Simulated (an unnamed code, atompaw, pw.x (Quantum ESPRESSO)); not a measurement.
Os (Z = 76): does the PAW (atompaw) potential hold in the solid?

| Property | Result |
| --- | --- |
| Element | osmium (Os) |
| Generator | atompaw 4.2.0.5 |
| Type | PAW |
| Functional | PBE |
| Relativity | scalar-relativistic |
| Frozen core | [Kr] 4d10 4f14 |
| Valence charge | 16 |
| Reference configuration | 5s2 5p6 5d6 6s2 6p0 |
| Partial waves | 5s (bound): rc 1.30 bohr; 6s (bound): rc 2.10 bohr; 5p (bound): rc 1.30 bohr; 6p (bound, empty): rc 2.10 bohr; 5d (bound): rc 2.10 bohr; 5d channel at 3.75 Ry: rc 2.10 bohr |
| Local potential | bessel scheme, radius 1.50 bohr |
| Core correction | smooth core density matched at 1.85 bohr |
| Augmentation charge | sinc compensation charge, radius 1.75 bohr; PAW radius 2.10 bohr; waves and projectors: custom polynom vanderbiltortho |

Atomic tests: cutoffs needed: 45 Ry and 70 Ry (the cutoffs (Ry, on a coarse ladder) from which the occupation-weighted sum of valence levels, in a spherical-Bessel basis at the reference potential, stays within 10 and 1 mRy of its value at 400 Ry); ghost test: no extra level below or beside the all-electron valence levels (s, p, d, f tested) (spherical-Bessel basis up to 400 Ry, 20 bohr box); lowest eigenvalue of the overlap operator: 0.36 (s channel).

Crystal test: bcc Os in pw.x 7.5, no spin, 15³ k-points, Fermi–Dirac smearing 0.01 Ry, cutoffs 85/850 Ry. The lattice is a test structure that the element need not adopt, and mesh and smearing are coarse.

pw.x input:

```
&control
  calculation='scf', prefix='x', pseudo_dir='./', outdir='./tmp', tstress=.true., disk_io='low'
/
&system
  ibrav=0, nat=1, ntyp=1, ecutwfc=85, ecutrho=850, nbnd=16,
  occupations='smearing', smearing='fd', degauss=0.01
/
&electrons
  conv_thr=1e-09, mixing_beta=0.4, electron_maxstep=70
/
ATOMIC_SPECIES
Os 1.0 Os.UPF
CELL_PARAMETERS angstrom
  -1.54647133 1.54647133 1.54647133
  1.54647133 -1.54647133 1.54647133
  1.54647133 1.54647133 -1.54647133
ATOMIC_POSITIONS crystal
Os 0.0000 0.0000 0.0000
K_POINTS automatic
15 15 15 0 0 0
```

```bash
pw.x < Os.scf.in > Os.scf.out
```

Question: How does the run end?

Answer: It converges; the pressure is -1.59 GPa against -0.02 GPa from all-electron LAPW.  The log shows:

```
Message from routine setup:
     using ibrav=0 with symmetry is DISCOURAGED, use correct ibrav instead
     lattice parameter (alat)  =       5.0618  a.u.
     unit-cell volume          =      99.8349 (a.u.)^3
     number of electrons       =        16.00
     number of Kohn-Sham states=           16
     kinetic-energy cutoff     =      85.0000  Ry
     charge density cutoff     =     850.0000  Ry
     scf convergence threshold =      1.0E-09
     Exchange-correlation= SLA PW PBX PBC
     number of k points=   120  Fermi-Dirac smearing, width (Ry)=  0.0100
     iteration #  1     ecut=    85.00 Ry     beta= 0.40
     total energy              =    -833.38240297 Ry
     estimated scf accuracy    <       0.02706119 Ry
     iteration #  2     ecut=    85.00 Ry     beta= 0.40
     total energy              =    -833.38478304 Ry
     estimated scf accuracy    <       0.00232997 Ry
     iteration #  3     ecut=    85.00 Ry     beta= 0.40
     total energy              =    -833.38504482 Ry
     estimated scf accuracy    <       0.00028922 Ry
     iteration #  4     ecut=    85.00 Ry     beta= 0.40
     total energy              =    -833.38506126 Ry
     estimated scf accuracy    <       0.00000637 Ry
     iteration #  5     ecut=    85.00 Ry     beta= 0.40
     total energy              =    -833.38506260 Ry
     estimated scf accuracy    <       0.00000184 Ry
     iteration #  6     ecut=    85.00 Ry     beta= 0.40
     total energy              =    -833.38506290 Ry
     estimated scf accuracy    <       0.00000007 Ry
     iteration #  7     ecut=    85.00 Ry     beta= 0.40
     total energy              =    -833.38506291 Ry
     estimated scf accuracy    <          6.0E-09 Ry
     iteration #  8     ecut=    85.00 Ry     beta= 0.40
     the Fermi energy is    24.2857 ev
!    total energy              =    -833.38506291 Ry
     estimated scf accuracy    <          6.8E-11 Ry
     smearing contrib. (-TS)   =      -0.00631608 Ry
     convergence has been achieved in   8 iterations
          total   stress  (Ry/bohr**3)                   (kbar)     P=      -15.90
```

Time and hardware: one of the runs behind this, made with atompaw, took 13 s of wall time on one thread of AMD EPYC 7R43. The command was `atompaw < Os.input > Os.log`. The machine was shared with other jobs.
